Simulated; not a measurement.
All numbers below come from DFT PBE, scalar-relativistic, plane waves, PAW. All cells share a 420 eV cutoff and Γ-centred k meshes spaced at most about 0.3 Å⁻¹ (about 0.25 or finer for metals, 2π included). Spin is collinear in cells that carry moments; the others ran without spin or lost their moments.

All energies are static (0 K, no zero-point motion).

Two relaxed structures of Sc₂TaO₂:

A. (parallel moments up to 0.4 μB)

```
Sc Ta O
1.0
    -1.73670    1.73670    7.01253
     1.73670   -1.73670    7.01253
     1.73670    1.73670   -7.01253
Sc Ta O
2 1 2
Direct
  0.32637 0.32637 0.00000
  0.67363 0.67363 0.00000
  0.00000 0.00000 0.00000
  0.25000 0.75000 0.50000
  0.75000 0.25000 0.50000
```

B. (no moments)

```
Sc Ta O
1.0
     3.23408    0.00000    0.00000
    -1.61704    2.80079    0.00000
     0.00000    0.00000    7.60673
Sc Ta O
2 1 2
Direct
  0.33333 0.66667 0.67874
  0.66667 0.33333 0.32126
  0.00000 0.00000 0.00000
  0.33333 0.66667 0.16359
  0.66667 0.33333 0.83641
```

Question: Which is lower in energy, and by how much?

Answer: A is lower, by 104 meV/atom. A has space group I4/mmm (No. 139), 16.9 Å³/atom and no gap on its mesh; B has space group P-3m1 (No. 164), 13.8 Å³/atom and no gap. Counting O atoms around Sc and Ta (those within 1.25 times the shortest such distance or 1.15 times the sum of covalent radii, 1.27 where that leaves under three; the shortest distance is added where it exceeds 1.18 times the sum of covalent radii), A has Sc 4, Ta 8 from 3.9 Å and B has Sc 3, Ta 6. Their magnetic states differ too, which can make part of the margin. The lower one is the more open, so pressure narrows the difference. Both come from invented guesses.

These runs have no spin–orbit coupling, which can matter for Ta. In P-3m1 an odd number of electrons in the primitive cell allows no gap without spin; a larger cell or a magnetic state could open one. A magnetic state wasn't ruled out in cells without spin, among them P-3m1. Another magnetic order may lie lower. Cells relaxed within their symmetry can be saddle points.
